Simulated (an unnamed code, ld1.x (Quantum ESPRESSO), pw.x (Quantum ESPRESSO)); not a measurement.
Equation-of-state test of one TM potential (lead)

- Element: Pb (Z = 82)
- Generator: ld1.x (Quantum ESPRESSO) 7.5
- Type: norm-conserving Troullier–Martins (Kleinman–Bylander form)
- Functional: PBE
- Relativity: scalar-relativistic
- Frozen core: [Xe] 4f14
- Valence charge: 14
- Reference configuration: 5d10 6s2 6p2
- Partial waves: 6s (bound): rc 2.30 bohr; 5d (bound): rc 2.12 bohr; 6p (bound): rc 2.56 bohr
- Local potential: the p channel
- Core correction: Bessel-smoothed model core, default radius (core density twice the valence density)

Atomic tests: cutoffs needed: 50 Ry and 80 Ry (the cutoffs (Ry, on a coarse ladder) from which the occupation-weighted sum of valence levels, in a spherical-Bessel basis at the reference potential, stays within 10 and 1 mRy of its value at 400 Ry); ghost test: no extra level below or beside the all-electron valence levels (s, d, p, f tested) (spherical-Bessel basis up to 400 Ry, 20 bohr box); largest excitation error: -166 meV (all-electron minus pseudo) for 5d9 6s2 6p2, out of 7 test configurations.

Crystal test: sc Pb in pw.x 7.5, no spin, 10³ k-points, Fermi–Dirac smearing 0.01 Ry, cutoffs 100/400 Ry. The reference is all-electron LAPW (unnamed code) with the same functional, mesh and smearing; V0 and B0 come from Birch–Murnaghan fits to the pressures at five volumes. Errors are pseudo minus all-electron; Δ is the rms difference of the E(V) curves that follow from these fits, minima aligned, over ±6 % about the mean V0. Mesh and smearing are coarse, so the numbers serve the comparison and aren't converged zero-temperature values; the lattice is a test structure that the element need not adopt.

```tsv
V (Å³/atom)	P all-electron (GPa)	P pseudo (GPa)
32.825	1.89	3.21
33.689	0.81	1.99
34.553	-0.11	0.95
35.417	-0.91	0.04
36.281	-1.60	-0.75
```

All-electron: a0 = 3.254 Å (V0 = 34.44 Å³/atom), B0 = 34.9 GPa.

Pseudopotential: mean pressure error (GPa): +1.07; a0 (Å): 3.285; a0 error (%): +0.97; B0 error (%): -1.4; Δ (meV/atom): 7.7. This is a poor potential for the solid.

Task: At the middle volume, how do free energy and pressure move when the wave cutoff is lowered (ecutrho kept at four times it)?

Result:

```csv
cutoff (Ry),shift of F (meV/atom),shift of P (GPa)
45,+237.9,-10.87
60,+18.4,+0.53
80,+3.4,-0.10
```

The run at the middle volume (56 k-points, 6 iterations) took about 20 s on one core of a shared host (Neoverse-V2, 96 threads, 742 GiB, load 30).
